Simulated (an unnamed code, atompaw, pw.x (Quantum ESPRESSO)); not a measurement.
## Equation-of-state test of one PAW (atompaw) potential (tin)

```
Element                 : tin (Sn)
Generator               : atompaw 4.2.0.5
Type                    : PAW
Functional              : LDA (PW92)
Relativity              : scalar-relativistic
Frozen core             : [Kr] 4d10
Valence charge          : 4
Reference configuration : 5s2 5p2
Partial waves           : 5s (bound): rc 3.00 bohr; 5s channel at 2.6 Ry: rc 3.00 bohr; 5p (bound): rc 3.00 bohr; 5p channel at 0.2 Ry: rc 3.00 bohr; 5d channel at 0.1 Ry: rc 3.00 bohr; 5d channel at 0.16 Ry: rc 2.35 bohr
Local potential         : bessel scheme, radius 2.75 bohr
Core correction         : smooth core density matched at 1.50 bohr
Augmentation charge     : sinc compensation charge, radius 2.60 bohr; PAW radius 3.00 bohr; waves and projectors: custom rrkj gramschmidtortho
```

Atomic tests: cutoffs needed: 6 Ry and 8 Ry (the cutoffs (Ry, on a coarse ladder) from which the occupation-weighted sum of valence levels, in a spherical-Bessel basis at the reference potential, stays within 10 and 1 mRy of its value at 400 Ry); ghost test: no extra level below or beside the all-electron valence levels (s, p, d, f tested) (spherical-Bessel basis up to 400 Ry, 20 bohr box); lowest eigenvalue of the overlap operator: 0.01 (d channel).

Crystal test: diamond Sn in pw.x 7.5, no spin, 8³ k-points, Fermi–Dirac smearing 0.01 Ry, cutoffs 40/400 Ry. The lattice is a test structure that the element need not adopt, and mesh and smearing are coarse.

pw.x input:

```
&control
  calculation='scf', prefix='x', pseudo_dir='./', outdir='./tmp', tstress=.true., disk_io='none'
/
&system
  ibrav=0, nat=2, ntyp=1, ecutwfc=40, ecutrho=400, nbnd=11,
  occupations='smearing', smearing='fd', degauss=0.01
/
&electrons
  conv_thr=1e-09, mixing_beta=0.4, electron_maxstep=70
/
ATOMIC_SPECIES
Sn 1.0 Sn.UPF
CELL_PARAMETERS angstrom
  0.00000000 3.23923063 3.23923063
  3.23923063 0.00000000 3.23923063
  3.23923063 3.23923063 0.00000000
ATOMIC_POSITIONS crystal
Sn 0.0000 0.0000 0.0000
Sn 0.2500 0.2500 0.2500
K_POINTS automatic
8 8 8 0 0 0
```

```bash
pw.x < Sn.scf.in > Sn.scf.out
```

Problem. How does the run end?

Solution. It converges; the pressure is 0.61 GPa against 0.00 GPa from all-electron LAPW. The largest radius (3.00 bohr) exceeds half the bond length (2.65 bohr), so the spheres overlap, which is one possible source of error among others. The log shows:

```
     estimated scf accuracy    <       0.00008340 Ry
     iteration #  4     ecut=    40.00 Ry     beta= 0.40
     c_bands:  5 eigenvalues not converged
     c_bands:  1 eigenvalues not converged
     c_bands:  4 eigenvalues not converged
     c_bands:  1 eigenvalues not converged
     [... 13 repeated lines left out ...]
     total energy              =    -646.26542056 Ry
     estimated scf accuracy    <       0.00024834 Ry
     [... 24 iterations left out ...]
     iteration # 29     ecut=    40.00 Ry     beta= 0.40
     negative rho (up, down):  2.787E-03 0.000E+00
     total energy              =    -646.26574114 Ry
     estimated scf accuracy    <       0.00000058 Ry
     iteration # 30     ecut=    40.00 Ry     beta= 0.40
     negative rho (up, down):  2.903E-03 0.000E+00
     total energy              =    -646.26574114 Ry
     estimated scf accuracy    <       0.00000080 Ry
     iteration # 31     ecut=    40.00 Ry     beta= 0.40
     negative rho (up, down):  3.022E-03 0.000E+00
     total energy              =    -646.26574115 Ry
     estimated scf accuracy    <       0.00000021 Ry
     iteration # 32     ecut=    40.00 Ry     beta= 0.40
     negative rho (up, down):  3.023E-03 0.000E+00
     the Fermi energy is     4.0543 ev
!    total energy              =    -646.26574116 Ry
     estimated scf accuracy    <          1.7E-11 Ry
     smearing contrib. (-TS)   =      -0.00123719 Ry
     The total energy is F=E-TS. E is the sum of the following terms:
     one-electron contribution =       5.16066967 Ry
     hartree contribution      =       0.99603761 Ry
     xc contribution           =     -38.97826647 Ry
     ewald contribution        =     -14.08023616 Ry
     one-center paw contrib.   =    -599.36270862 Ry
     convergence has been achieved in  32 iterations
     negative rho (up, down):  3.023E-03 0.000E+00
          total   stress  (Ry/bohr**3)                   (kbar)     P=        6.12
     Message from routine punch:
     Nothing written, as per user request (disk_io='none')
```

Timing: one of the runs behind this, made with atompaw, needed 5 s on one thread of Intel Xeon Platinum 8259CL. The command was `atompaw < Sn.input > Sn.log`. The machine was shared with other jobs.
